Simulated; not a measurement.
Method: DFT PBE, scalar-relativistic, plane waves, PAW. All cells share a 420 eV cutoff and Γ-centred k meshes spaced at most about 0.3 Å⁻¹ (about 0.25 or finer for metals, 2π included). No spin polarisation.

These are static total energies at zero pressure.

Task: Which of these relaxed structures of Hf2ScO2 is the lowest in energy?
A.

```cif
data_structure
_symmetry_space_group_name_H-M 'P-3m1'
_symmetry_Int_Tables_number 164
_cell_length_a 3.1720
_cell_length_b 3.1720
_cell_length_c 7.9444
_cell_angle_alpha 90.000
_cell_angle_beta 90.000
_cell_angle_gamma 120.000
_cell_volume 69.22
loop_
_atom_site_label
_atom_site_type_symbol
_atom_site_symmetry_multiplicity
_atom_site_Wyckoff_symbol
_atom_site_fract_x
_atom_site_fract_y
_atom_site_fract_z
_atom_site_occupancy
Hf1 Hf 2 d 0.66667 0.33333 0.34196 1
Sc1 Sc 1 a 0.00000 0.00000 0.00000 1
O1 O 2 d 0.66667 0.33333 0.84874 1
```

B.

```cif
data_structure
_symmetry_space_group_name_H-M 'Immm'
_symmetry_Int_Tables_number 71
_cell_length_a 3.2490
_cell_length_b 4.3900
_cell_length_c 9.8757
_cell_angle_alpha 90.000
_cell_angle_beta 90.000
_cell_angle_gamma 90.000
_cell_volume 140.86
loop_
_atom_site_label
_atom_site_type_symbol
_atom_site_symmetry_multiplicity
_atom_site_Wyckoff_symbol
_atom_site_fract_x
_atom_site_fract_y
_atom_site_fract_z
_atom_site_occupancy
Hf1 Hf 4 i 0.00000 0.00000 0.67037 1
Sc1 Sc 2 a 0.00000 0.00000 0.00000 1
O1 O 4 j 0.00000 0.50000 0.65567 1
```

C.

```cif
data_structure
_symmetry_space_group_name_H-M 'P6_3/mmc'
_symmetry_Int_Tables_number 194
_cell_length_a 3.1893
_cell_length_b 3.1893
_cell_length_c 15.7758
_cell_angle_alpha 90.000
_cell_angle_beta 90.000
_cell_angle_gamma 120.000
_cell_volume 138.96
loop_
_atom_site_label
_atom_site_type_symbol
_atom_site_symmetry_multiplicity
_atom_site_Wyckoff_symbol
_atom_site_fract_x
_atom_site_fract_y
_atom_site_fract_z
_atom_site_occupancy
Hf1 Hf 4 f 0.66667 0.33333 0.42256 1
Sc1 Sc 2 c 0.33333 0.66667 0.25000 1
O1 O 4 e 0.00000 0.00000 0.33528 1
```

Result: C. The next of these, A, lies 26 meV/atom higher. Forms: C P6_3/mmc; A P-3m1; B Immm. Counting O atoms around Hf and Sc (those within 1.25 times the shortest such distance or 1.15 times the sum of covalent radii, 1.27 where that leaves under three): C has Hf 3, Sc 6; A has Hf 3, Sc 6; B has Hf 4, Sc 4. All come from invented guesses.

The k mesh leaves some 4 meV/atom of noise in the energy of each metallic cell. Spin–orbit coupling, which can matter for Hf, is left out. In P-3m1, Immm an odd number of electrons in the primitive cell allows no gap without spin; a larger cell or a magnetic state could open one. A magnetic state wasn't ruled out in cells without spin, among them P-3m1, Immm. Cells relaxed within their symmetry can be saddle points. Some candidate types were left out of the draw beforehand, so a known form may be missing.
